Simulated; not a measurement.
Trial structures of LiPrP3: starts and ends

Computed with DFT PBE, scalar-relativistic, plane waves, PAW, and for the lanthanide a 4f-in-core norm-conserving potential. All cells share a 660 eV cutoff and Γ-centred k meshes spaced at most about 0.3 Å⁻¹ (about 0.25 or finer for metals, 2π included). No spin polarisation in the final relaxations.

Each guess was relaxed in cell and atoms at zero pressure, within the symmetry of its start. These are static total energies at zero pressure. Coordination counts P atoms around Li and Pr (those within 1.25 times the shortest such distance or 1.15 times the sum of covalent radii, 1.27 where that leaves under three; a plus sign parts nearer from farther groups; the shortest distance is added where it exceeds 1.18 times the sum of covalent radii).

```csv
guess,made from,start group,V start (Å³/atom),end group,V end (Å³/atom),coordination at the end,gap on mesh (eV),E over the lowest end (meV/atom)
1,random cell,P6/mmm,20.7,?,?,?,?,?
2,Ca3PN type,Pm-3m,20.6,Pm-3m (cubic perovskite),32.8,"Li 12 from 3.9 Å, Pr 6",0,858
3,random cell,P-6m2,22.1,P-6m2,26.0,"Li 6+6 from 3.7 Å, Pr 2",0,1238
4,KMgF3 type,Pm-3m,16.4,Pm-3m (cubic perovskite),18.5,"Li 6, Pr 12",0,145
5,random cell,P-6m2,23.3,P-6m2,22.2,"Li 6 from 2.8 Å, Pr 6",0,0
```

Guess 1 as it starts:

```
CELL_PARAMETERS angstrom
4.85641 0.00000 0.00000
-2.42820 4.20577 0.00000
0.00000 0.00000 5.06248
ATOMIC_POSITIONS crystal
Li 0.00000 0.00000 0.00000
Pr 0.00000 0.00000 0.50000
P 0.50000 0.00000 0.50000
P 0.00000 0.50000 0.50000
P 0.50000 0.50000 0.50000
```

Task: Predict the end of this guess and its energy over the lowest end.

Result: It ends in space group P6/mmm (No. 191), with a = 5.565 Å, c = 6.626 Å, 35.5 Å³/atom and no gap. It lies 0.73 eV/atom over the lowest end, above guess 4 and below guess 2. Counting P atoms around Li and Pr, this end has Li 12 from 4.3 Å, Pr 6 and the lowest (guess 5) has Li 6 from 2.8 Å, Pr 6. The lowest (guess 5) holds P–P units of three or more atoms (shortest 2.30 Å); in this end the shortest P–P distance is 2.78 Å.

```yaml
crystal:
  lattice:
    - [5.56498, 0.00000, 0.00000]
    - [-2.78249, 4.81942, 0.00000]
    - [0.00000, 0.00000, 6.62632]
  atoms:
    - { symbol: Li, position: [0.00000, 0.00000, 0.00000] }
    - { symbol: Pr, position: [0.00000, 0.00000, 0.50000] }
    - { symbol: P, position: [0.50000, 0.00000, 0.50000] }
    - { symbol: P, position: [0.00000, 0.50000, 0.50000] }
    - { symbol: P, position: [0.50000, 0.50000, 0.50000] }
```

Formation energies are uncorrected and refer to the elements' standard structures at the same level. The references include black phosphorus.

Task: Is the lowest end bound against the elements?

Result: Yes: its formation energy is −0.34 eV/atom. A negative formation energy is needed for stability but isn't enough: competing phases decide.

In P-6m2 at 22.2 Å³/atom, Pm-3m at 18.5 Å³/atom, P6/mmm, Pm-3m at 32.8 Å³/atom, P-6m2 at 26.0 Å³/atom an odd number of valence electrons (the lanthanide is held trivalent, its 4f shell in the core) allows no gap without spin; another valence of the lanthanide, a larger cell or a magnetic state could open one. The reference form of P is held partly by dispersion forces, which this level lacks. Cells relaxed within their symmetry can be saddle points. A lower structure may well exist outside this small set. Some types were kept out of the candidates beforehand, so the set may lack a known form.

The lanthanide is trivalent by construction, without f bands, f moments or other valences. The reference runs of the other elements, and any phases without the lanthanide, used 420 eV, which shifts energies against them by under 10 meV/atom. The lanthanide's reference is the lowest of its hcp, dhcp and fcc cells.

Time and hardware: 5 of the runs behind this (PBE cell relaxation; inputs of 5 atoms) took 53 s to 8.1 min of wall time each (median 5.1 min), on one thread of Intel Xeon at 2.5 GHz (Skylake/Cascade Lake). Launch command: `dft run input.yaml --threads 1 --pin off --max-ram 2560MiB --backend cpu --events-out ev --progress --plain --runs-dir out`. The hosts were shared, and the program was a development build.
